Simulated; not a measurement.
Theory: DFT PBE, scalar-relativistic, plane waves, PAW. Cutoff 420 eV, Γ-centred meshes of about 0.25 Å⁻¹ or finer for metals and 0.3 Å⁻¹ for insulators (2π included), Gaussian smearing. No spin polarisation.

Temperature and zero-point effects are left out.

Compare these two cells of NbC₂, each relaxed at this level.

1. Space group I4/mmm (No. 139), tetragonal, a = 3.202 Å, c = 5.881 Å. Nb has 10 C at 2.26–2.36 Å; around C lie 1 C at 1.36 Å and 5 Nb at 2.26–2.36 Å.

2. Space group R-3m (No. 166), trigonal, a = 3.113 Å, c = 12.162 Å. Nb is surrounded by 6 C at 2.25 Å; C has 1 C at 1.34 Å and 3 Nb at 2.25 Å.

Problem. Which is lower in energy, and by how much?

Solution. Cell 2 is lower, by 33 meV/atom. Cell 1 has the CaC2 type, space group I4/mmm (No. 139), 10.1 Å³/atom and no gap on its mesh; cell 2 has space group R-3m (No. 166), 11.3 Å³/atom and no gap. Counting C atoms around Nb (those within 1.25 times the shortest such distance or 1.15 times the sum of covalent radii), cell 1 has Nb 10 and cell 2 has Nb 6. Cell 1 and cell 2 both hold C–C pairs. The lower one is the more open, so pressure narrows the difference. Even the lower one lies +0.44 eV/atom against the reference forms of the elements (uncorrected), so neither is stable at this level. Both come from trial cells of a structure search, whose lowest cell (C2/c, 14.0 Å³/atom) lies 176 meV/atom below the lower of the two.

Trial moments fell under 0.15 μB along the way in I4/mmm and R-3m; another start might hold them. Cells relaxed within their symmetry can be saddle points. Some structure types and database cells were kept out of the candidates from the start, so a known form may be missing.

Wall time of the runs, where recorded: PBE single point (2 runs, 3 atoms), 2.8 to 3.2 s each; PBE cell relaxation (3 runs, 3 to 6 atoms), 21 to 45 s each. They ran on one thread of Intel Xeon 6975P-C (Granite Rapids). Launch command: `dft run input.yaml --threads 1 --pin off --max-ram 2560MiB --backend cpu --events-out ev --progress --plain --runs-dir out`. Each time covers all that its run computed. The hosts were shared, so the times are rough. The program was a development build.
